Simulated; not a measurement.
AgF in the CsCl-type structure, relaxed with r2SCAN, was run under altered settings. All numbers are computed, without spin polarisation but where a row says otherwise.

```
CELL_PARAMETERS angstrom
2.97564 0.00000 0.00000
0.00000 2.97564 0.00000
0.00000 0.00000 2.97564
ATOMIC_POSITIONS crystal
Ag 0.00000 0.00000 0.00000
F 0.50000 0.50000 0.50000
```

The base run's other keys:
```yaml
kpoints:
  mp_grid: { grid: [4, 4, 4] }
hamiltonian:
  xc: hse06
scf:
  occupations: { method: fermi_dirac, width: 0.02 }
  n_extra_bands: 4
```

It takes 21 iterations with 485 plane waves at 420 eV and 10 k points, and leaves a mean stress of +3.39 GPa. The gap over this mesh is 1.338 eV.

Outcomes, with energy and stress as changes against the base:
```csv
setting,outcome,ΔF (meV/atom),Δ mean stress (GPa),gap on the mesh (eV),iterations
"PBE hybrid, exx coeff 1.0, omega 0.1 1/Å",converged,–,-4.8,9.659,31
"PBE hybrid, exx coeff 0.1, omega 0.3 1/Å",converged,–,+1.1,0.058,14
"PBE hybrid, exx coeff 1.5, unscreened",refused,–,–,–,–
"PBE hybrid, exx coeff 0.5, unscreened",converged,–,-2.4,4.959,25
scf.occupations: cold 0.2,converged,0.0,0.0,1.338,16
```
A dash marks a value that wasn't obtained or can't be compared. Stress is positive in compression.

- PBE hybrid, exx coeff 1.0, omega 0.1 1/Å. That is 100 % exact exchange, screened with ω = 0.1 1/Å, against HSE06's 25 % screened at 0.208 1/Å. The mean stress moves by -4.8 GPa and the gap on the mesh by +8.322 eV (to 9.659). Totals of different functionals aren't comparable. The program warns that on this mesh the truncation of the exchange isn't bounded, so part of the change can be an error of the mesh.
- PBE hybrid, exx coeff 0.1, omega 0.3 1/Å. That is 10 % exact exchange, screened with ω = 0.3 1/Å, against HSE06's 25 % screened at 0.208 1/Å. The mean stress moves by +1.1 GPa and the gap on the mesh by -1.279 eV (to 0.058). Totals of different functionals aren't comparable.
- PBE hybrid, exx coeff 1.5, unscreened. It is rejected at once. Error: invalid value for `hamiltonian.xc.exx.coeff`: must be finite and in (0, 1]; got 1.5
- PBE hybrid, exx coeff 0.5, unscreened. That is 50 % exact exchange, at all ranges, against HSE06's 25 % screened at 0.208 1/Å. The mean stress moves by -2.4 GPa and the gap on the mesh by +3.622 eV (to 4.959). Totals of different functionals aren't comparable.

Within 1 meV an atom, 0.1 GPa and 0.005 eV of the base stay: scf.occupations: cold 0.2.

The runs are scalar-relativistic, without spin-orbit coupling.

The program warns that its thresholds are loose for a hybrid's stress.

The meshes of the hybrids are coarse, so their gaps aren't converged to the digits shown.

Timing: 5 of the runs behind this (inputs of 2 atoms) needed 8.4 to 12 s of wall time each (median 9.1 s), on 4 threads (processor not recorded). Of these: HSE06 single point, 9.1 s. Launch command: `dft run input.yaml --threads 4 --pin off --max-ram 3686MiB --backend cpu --events-out ev --progress --plain --runs-dir out`. The program was a development build.
